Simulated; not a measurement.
Computed with an electronic-structure code, DFT PBE, scalar-relativistic, plane waves, PAW. Settings: cutoff 420 eV, Γ-centred meshes spaced at most about 0.3 Å⁻¹, and about 0.25 Å⁻¹ or finer for metals (2π included), Gaussian smearing. No spin polarisation.

Each guess is relaxed in cell and atoms at zero pressure, on a coarse mesh first where it starts far from rest and then on a converged one. The steps can't lower the symmetry of the start, but it can rise. Energies are static (0 K, no zero-point motion).

Two unrelaxed guesses for HfTeO4:

A.

Space group P6/mmm (No. 191). a = 3.511 Å, b = 3.511 Å, c = 8.253 Å, α = 90.00°, β = 90.00°, γ = 120.00°
```csv
atom,site,symmetry,x,y,z
Hf,1b,6/mmm,0.0000,0.0000,0.5000
Te,1a,6/mmm,0.0000,0.0000,0.0000
O,2d,-6m2,0.3333,0.6667,0.5000
O,2e,6mm,0.0000,0.0000,0.3041
```

B.

Space group P4/mmm (No. 123). a = 2.786 Å, b = 2.786 Å, c = 10.500 Å, α = 90.00°, β = 90.00°, γ = 90.00°
| atom | site | symmetry | x | y | z |
| --- | --- | --- | --- | --- | --- |
| Hf | 1b | 4/mmm | 0.0000 | 0.0000 | 0.5000 |
| Te | 1a | 4/mmm | 0.0000 | 0.0000 | 0.0000 |
| O | 2h | 4mm | 0.5000 | 0.5000 | 0.3645 |
| O | 2h | 4mm | 0.5000 | 0.5000 | 0.8643 |

Question: Which guess leads to the lower structure, and by how much?

Answer: A ends lower, by 0.34 eV/atom. A: P6/mmm at 14.7 Å³/atom → P6/mmm at 16.8 Å³/atom; B: P4/mmm at 13.6 Å³/atom → P4/mmm at 17.4 Å³/atom. Counting O atoms around Hf and Te (those within 1.25 times the shortest such distance or 1.15 times the sum of covalent radii), the end of A has Hf 8, Te 2 and the end of B has Hf 8, Te 8. The end of B holds Te–Te nets (shortest 2.87 Å); in the end of A the shortest Te–Te distance is 3.79 Å. End of A. Conventional cell: a = 3.787 Å, c = 8.137 Å. Around Hf lie 8 O at 2.12–2.19 Å; Te has 2 O at 1.95 Å; O on a site of symmetry -6m2 is surrounded by 3 O at 2.19 Å and 3 Hf at 2.19 Å; 1 more site not described. End of B. Conventional cell: a = 2.866 Å, c = 12.703 Å. Around Hf lie 8 O at 2.31 Å and 4 Hf at 2.87 Å; around Te lie 8 O at 2.37 Å and 4 Te at 2.87 Å; O on its first site has 1 O at 2.22 Å, 4 Hf at 2.31 Å and 4 O at 2.87 Å; 1 more site not described.

Ends held by symmetry can be saddle points. No dispersion correction is applied, so the spacing and binding between layers, chains or molecules are poorly described (P4/mmm), and this can change margins and order among such cells. Spin–orbit coupling, which can matter for Hf and Te, is left out.
